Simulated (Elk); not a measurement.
## Band table of a virtual crystal with nuclear charges 48.82

```
cell (Å)
  0.0000 2.4119 2.4119
  2.4119 0.0000 2.4119
  2.4119 2.4119 0.0000
atom  nuclear charge  fractional position
  1  48.82  0.0000 0.0000 0.0000
```

The cell is a prototype at a set volume, not relaxed; it needn't be the stable phase.

Level of theory: DFT with PBEsol, scalar-relativistic, in Elk 11.2.3 (with local patches); a Γ-centred 14×14×14 k mesh, Fermi–Dirac smearing of 0.054 eV, R·Kmax = 7.5, lmax = 8, sphere radii Z=48.82 2.60 bohr, no spin polarisation. all-electron APW+lo with Dirac cores.

This run: fcc structure.

Fractional nuclear charges stand for the mean of neighbouring elements (virtual-crystal approximation).

Elk's basis wasn't converged run by run.

Path points, in fractions of the reciprocal vectors: Γ (0.000, 0.000, 0.000), X (0.500, 0.000, 0.500), U (0.625, 0.250, 0.625), K (0.375, 0.375, 0.750), L (0.500, 0.500, 0.500), W (0.500, 0.250, 0.750). The distance column jumps between branches of the path. Levels in eV from the Fermi level; bands 4 to 12, counted from the lowest band of the run. The gap is zero.

```
# k(1/Å) point b4 b5 b6 b7 b8 b9 b10 b11 b12
0.000 Γ -13.29 -13.29 -13.29 -13.13 -13.13 -8.73 10.43 10.43 10.43
0.186 - -13.30 -13.27 -13.27 -13.14 -13.12 -8.59 9.60 9.60 9.90
0.372 - -13.33 -13.23 -13.23 -13.17 -13.10 -8.16 8.20 8.20 8.75
0.558 - -13.37 -13.23 -13.17 -13.17 -13.08 -7.45 6.87 6.87 7.19
0.744 - -13.41 -13.29 -13.09 -13.09 -13.04 -6.44 5.03 5.76 5.76
0.930 - -13.46 -13.35 -13.02 -13.02 -13.01 -5.14 2.65 4.93 4.93
1.116 - -13.48 -13.40 -13.01 -12.97 -12.97 -3.56 0.37 4.41 4.41
1.303 X -13.49 -13.41 -13.00 -12.95 -12.95 -1.74 -1.69 4.24 4.24
1.456 - -13.48 -13.39 -13.00 -12.96 -12.95 -1.69 -1.58 3.22 4.35
1.610 - -13.44 -13.35 -13.03 -13.01 -12.97 -1.59 -1.22 1.60 4.69
1.763 U -13.41 -13.28 -13.07 -13.06 -12.99 -1.73 -0.65 0.38 5.24
2.561 K -13.41 -13.28 -13.07 -13.06 -12.99 -1.73 -0.65 0.38 5.24
2.733 - -13.36 -13.19 -13.15 -13.11 -13.03 -2.83 0.23 0.33 6.09
2.906 - -13.33 -13.22 -13.14 -13.11 -13.08 -4.29 1.09 1.35 7.16
3.079 - -13.29 -13.27 -13.17 -13.12 -13.06 -5.63 2.24 2.68 8.37
3.252 - -13.30 -13.26 -13.17 -13.17 -13.06 -6.75 3.69 4.20 9.61
3.424 - -13.31 -13.25 -13.22 -13.16 -13.08 -7.62 5.41 5.89 10.52
3.597 - -13.30 -13.26 -13.25 -13.14 -13.11 -8.24 7.33 7.71 10.68
3.770 - -13.29 -13.28 -13.28 -13.13 -13.13 -8.61 9.28 9.52 10.51
3.942 Γ -13.29 -13.29 -13.29 -13.13 -13.13 -8.73 10.43 10.43 10.43
4.130 - -13.29 -13.28 -13.28 -13.13 -13.13 -8.59 8.73 10.17 10.17
4.318 - -13.30 -13.26 -13.26 -13.12 -13.12 -8.15 6.00 9.65 9.65
4.506 - -13.32 -13.25 -13.25 -13.10 -13.10 -7.41 3.34 9.13 9.13
4.694 - -13.34 -13.26 -13.26 -13.05 -13.05 -6.37 0.89 8.73 8.73
4.882 - -13.34 -13.28 -13.28 -13.00 -13.00 -5.04 -1.29 8.47 8.47
5.070 L -13.35 -13.28 -13.28 -12.99 -12.99 -3.82 -2.80 8.38 8.38
5.224 - -13.34 -13.29 -13.27 -13.01 -12.99 -3.74 -2.69 7.44 7.95
5.377 - -13.32 -13.30 -13.23 -13.05 -12.99 -3.50 -2.36 5.72 6.72
5.531 - -13.31 -13.29 -13.16 -13.10 -13.00 -3.08 -1.82 3.98 5.22
5.684 - -13.31 -13.27 -13.16 -13.11 -12.98 -2.49 -1.10 2.38 3.78
5.838 - -13.31 -13.25 -13.21 -13.09 -12.96 -1.77 -0.26 1.03 2.50
5.991 W -13.31 -13.24 -13.24 -13.09 -12.95 -1.27 0.31 0.31 1.77
6.154 - -13.34 -13.33 -13.13 -13.07 -12.95 -1.36 -0.53 1.34 2.04
6.317 - -13.42 -13.36 -13.03 -13.03 -12.94 -1.54 -1.17 2.49 2.76
6.480 - -13.48 -13.39 -13.01 -12.96 -12.94 -1.68 -1.56 3.63 3.69
6.643 X -13.49 -13.41 -13.00 -12.95 -12.95 -1.74 -1.69 4.24 4.24
```

Time and hardware: the Elk run behind this took 21 s of wall time on one thread of Arm Neoverse N1. Command: `OMP_NUM_THREADS=1 elk`. The host was shared with other jobs.
